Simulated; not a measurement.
## Calculated with an electronic-structure code: CeSi, single run

Launch command:

```bash
dft run input.yaml --threads 1 --pin off --max-ram 2560MiB --backend cpu --events-out ev --progress --plain --runs-dir out
```

The input file (plane waves):

```yaml
crystal:
  lattice:
    - [3.838571, 0.0, 0.0]
    - [-1.919286, 1.108101, 8.606676]
    - [1.919286, -3.324304, 0.0]
  atoms:
    - { symbol: Ce, position: [0.22101, 0.66303, 0.22101] }
    - { symbol: Ce, position: [0.77899, 0.33697, 0.77899] }
    - { symbol: Si, position: [0.3843, 0.1529, 0.3843] }
    - { symbol: Si, position: [0.6157, 0.8471, 0.6157] }
  symmetry: { tolerance: 0.0003 }
kpoints:
  mp_grid: { grid: [6, 6, 6], shift: [0, 0, 0] }
magnetization:
  spin_polarized: false
scf:
  occupations: { method: fermi_dirac }
  max_iter: 75
hamiltonian:
  pseudopotentials: { kind: paw }
  xc: r2scan
  hubbard:
    projectors: all-electron-ortho-atomic
    sites: [{ species: Ce, l: f, u_eff: 6.88 }]
basis:
  ecutwfc: "50 eV"
output:
  forces: true
  stress: true
  eigenvalues: true
```

Origin of the cell: a known structure type with other elements, at an estimated volume, so it need not be a known compound.

The smearing width isn't typed, so it takes its default of 0.1 eV.

Output (shortened):

```
Warning: crystal.lattice misses the space group found at crystal.symmetry.tolerance 3.0e-4 in a digit that the deck types, which is why this is a warning: making the lattice exact moves one o […]
Warning: basis.ecutwfc = 50 eV is below the records' recommended 500 eV, and the density's cutoff is lower with it unless basis.ecutrho_ratio is high enough to keep the records' density cutof […]
Ce: projections on atomic orbitals take those of the free atom [Kr 4d10] 4f1 5s2 5p6 5d1 6s2, of charge +0.00 (hamiltonian.pseudopotentials.projection_atoms); the dataset's partial waves leav […]
Si: projections on atomic orbitals take those of the free atom [Ne] 3s2 3p2, of charge +0.00 (hamiltonian.pseudopotentials.projection_atoms); the dataset's partial waves leave at most 6.1e-8 […]
band count auto-derived: 24, from the close of a first SCF at 20 (N_el = 32.0; filled up to band 16; 20 by the electrons, moments and atoms)
Pseudopotentials: kind: paw
Pseudopotential: Ce, paw, valence charge 12, recommended cutoff 500 eV (meta_gga), Ce.paw
Pseudopotential: Si, paw, valence charge 4, recommended cutoff 500 eV (meta_gga), Si.paw
Functional definition: r2SCAN
  exchange = r2scan_x(k0 = k0, k1 = k1, a1 = a1)
  correlation = r2scan_c
[… 12 lines left out …]
Initial density: superposition of atomic densities (chi_scale 0.1, normalization cell, long waves of neutral atoms under a Hubbard term (reshape's long-wave potential 0.29 eV rms, cloud 3.15 Å wide))
Functional: x = r2scan, c = r2scan; τ floored in thin density (d = 2e-4 eV/Å³)
SCF iter   1: F=—  HF=-14285.366225 eV  Δρ=3.21e-1  dr2=1.68e2  dr2_τ=2.76e1
SCF iter   2: F=—  HF=-14191.838793 eV  Δρ=9.65e-2  dr2=1.54e1  dr2_τ=9.07e-2
SCF iter   3: F=—  HF=-14180.951625 eV  Δρ=3.07e-2  dr2=1.53e0  dr2_τ=1.92e-2
SCF iter   4: F=—  HF=-14180.185436 eV  Δρ=6.48e-3  dr2=1.02e-1  dr2_τ=8.73e-4
SCF iter   5: F=—  HF=-14180.186010 eV  Δρ=1.20e-3  dr2=8.74e-3  dr2_τ=3.62e-5
SCF iter   6: F=—  HF=-14180.185878 eV  Δρ=4.63e-4  dr2=5.74e-4  dr2_τ=1.75e-6
SCF iter   7: F=—  HF=-14180.185831 eV  Δρ=7.72e-5  dr2=1.91e-5  dr2_τ=1.16e-7
SCF iter   8: F=—  HF=-14180.185827 eV  Δρ=2.04e-5  dr2=7.93e-7  dr2_τ=5.14e-9
SCF iter   9: F=-14180.185827 eV  HF=-14180.185827 eV  Δρ=4.76e-6  dr2=5.31e-8  dr2_τ=2.63e-10
SCF 2 converged in 2 iterations: F = -14180.185827 eV  dr2 = 3.50e-9
SCF converged after 11 iterations (9 of them on 20 bands)
Free energy (F): -14180.185827 eV
Harris-Foulkes:  -14180.185827 eV  (|F-HF|=1.00e-10)
Internal energy: -14180.090748 eV  (E = F + TS)
E sigma→0 (E₀):  -14180.138288 eV
Entropy (-TS):   -0.095079 eV (-23.770 meV/atom)
Fermi energy:    12.997187 eV
[… 20 lines left out …]
  atom   1  Ce    -0.000000    -0.000000     2.966524
  atom   2  Ce     0.000000     0.000000    -2.966524
  atom   3  Si     0.000000     0.000000    -0.195008
  atom   4  Si    -0.000000    -0.000000     0.195008
  max |Σ_I F_I| component: 8.88e-16 eV/Å
--- Stress (GPa, compression-positive) ---
       13.717700       0.000000       0.000000
        0.000000      13.717700       0.000000
        0.000000       0.000000      -3.228322
  P = ⅓ Tr σ = 8.0690 GPa (80.690 kbar)
Occupation matrices written to <dir>
```

Task: Why shouldn't this run be trusted?

Result: It holds a cutoff far too low: `basis.ecutwfc` typed as "50 eV". The calculation finished and met its thresholds. Its numbers aren't properties of the system.

Time: 2.5 s of wall time on 1 CPU thread(s) of a shared host, from the program's own first density.
